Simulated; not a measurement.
**Relaxing GaSb3**

Computed with an electronic-structure code, DFT PBE, scalar-relativistic, plane waves, PAW. Cutoff 420 eV, Γ-centred k mesh, Gaussian smearing, no spin polarisation in the final step.

GaSb3 was placed on the anti-Na3As structure type (P6_3/mmc, No. 194), with Ga in place of As, Sb in place of Na, at a guessed volume.

```xyz
8
Lattice="5.2873 0.0000 0.0000 -2.6436 4.5789 0.0000 0.0000 0.0000 9.2370" Properties=species:S:1:pos:R:3 pbc="T T T"
Ga    0.0000    3.0526    2.3093
Ga    2.6436    1.5263    6.9278
Sb    0.0000    0.0000    2.3093
Sb    0.0000    0.0000    6.9278
Sb    0.0000    3.0526    5.3880
Sb    2.6436    1.5263    0.7694
Sb    0.0000    3.0526    8.4676
Sb    2.6436    1.5263    3.8491
```

Cell and atoms relax at zero pressure; the relaxation can't lower the symmetry of the start.

Formation energies are uncorrected and refer to the elements' standard structures at the same level.

(1) Which crystal results?

(2) What are its volume, energy, density and gap?

## Answers

(1) It keeps P6_3/mmc (No. 194), but not the shape of the type it started on. Conventional cell: a = 4.729 Å, c = 11.728 Å. Ga has 3 Sb at 2.73 Å; around Sb on Wyckoff site b (2 atoms of the primitive cell) lie 3 Ga at 2.73 Å; Sb on Wyckoff site f (4 atoms of the primitive cell) has 3 Sb at 3.07 Å, 3 Sb at 3.53 Å and 4 Ga at 3.53–3.63 Å.

Space group P6_3/mmc (No. 194). a = 4.729 Å, b = 4.729 Å, c = 11.728 Å, α = 90.00°, β = 90.00°, γ = 120.00°
| atom | site | symmetry | x | y | z |
| --- | --- | --- | --- | --- | --- |
| Ga | 2c | -6m2 | 0.3333 | 0.6667 | 0.2500 |
| Sb | 2b | -6m2 | 0.0000 | 0.0000 | 0.2500 |
| Sb | 4f | 3m. | 0.3333 | 0.6667 | 0.5594 |

(2) The volume per atom is 28.39 Å³ and the density is 6.36 g/cm³. The energy over the elements is 0.14 eV/atom and the gap on the 9×9×4 mesh is 0 eV (a metal).

The final run used a 9×9×4 mesh on its 8-atom cell and 0.10 eV smearing. The k mesh leaves about 4 meV/atom of noise in metals. Spin–orbit coupling is left out. Symmetry constrained the relaxation, so the result can be a saddle point.

Timing: 4 timed runs behind this (inputs of 2 to 8 atoms) needed 14 s to 9.4 min of wall time each, on one thread (processor not recorded). For example: PBE single point, 14 s; PBE cell relaxation, 9.4 min. Launch command of the longest: `dft run input.yaml --threads 1 --pin off --max-ram 2560MiB --backend cpu --events-out ev --progress --plain --runs-dir out`. Each time covers all that its run computed. The program was a development build.
